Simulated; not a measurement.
SnCl4: phonons across the zone

Method: DFT PBE, scalar-relativistic, plane waves, PAW. Plane waves to 420 eV; Γ-centred k mesh 8×8×6; Fermi-Dirac smearing of 0.15 eV. No spin polarisation. Phonons by linear response, acoustic sum rule imposed.

Relaxed structure:
```
CELL_PARAMETERS angstrom
4.49448 0.00000 0.00000
0.00000 4.49448 0.00000
0.00000 0.00000 7.51715
ATOMIC_POSITIONS crystal
Sn 0.00000 0.00000 0.00000
Cl 0.50000 0.00000 0.20834
Cl 0.00000 0.50000 0.79166
Cl 0.50000 0.00000 0.79166
Cl 0.00000 0.50000 0.20834
```

It was reached by relaxing an invented guess, and it needn't be the stable form of this composition. In a metal, frequencies and elastic constants depend on the k mesh and the smearing, soft modes and shear constants most. Some empty bands missed the eigensolver's threshold. Spin–orbit coupling is left out, which matters for heavy elements. The q mesh is coarse, so values between its points are rough. A semilocal functional can close a gap that the real compound has. No dispersion correction is applied, so modes and constants that involve weak contacts between layers, chains or molecules come out too soft.

Force constants from linear response on a 2×2×1 q mesh.

(1) Is the structure dynamically stable on this mesh?

(2) Give the frequencies (cm⁻¹; i marks imaginary ones) at the irreducible q points, in fractions of the reciprocal vectors.

## Answers

(1) No: at q = (-0.500, -0.500, 0.000) a mode is imaginary, 211i cm⁻¹.

(2)
```
                  q  star                                                 frequencies
  0.000 0.000 0.000     1       97i 97i 38i 38i 25i 0 0 0 160 167 167 183 183 206 211
 0.000 -0.500 0.000     2   69i 33i 31 44 100 106 107 115 122 123 126 132 144 215 217
-0.500 -0.500 0.000     1  211i 145i 81i 28i 27 74 74 103 103 137 172 183 210 214 214
```

Run time: the PBE phonon run behind this needed 7.6 min on one thread of Intel Xeon Platinum 8488C (Sapphire Rapids), with a peak memory of 1.3 GiB. Command: `dft run input.yaml --threads 1 --pin off --max-ram 2048MiB --backend cpu --events-out ev --progress --plain --runs-dir out`. The host was shared, so the time is rough. The program was a development build.
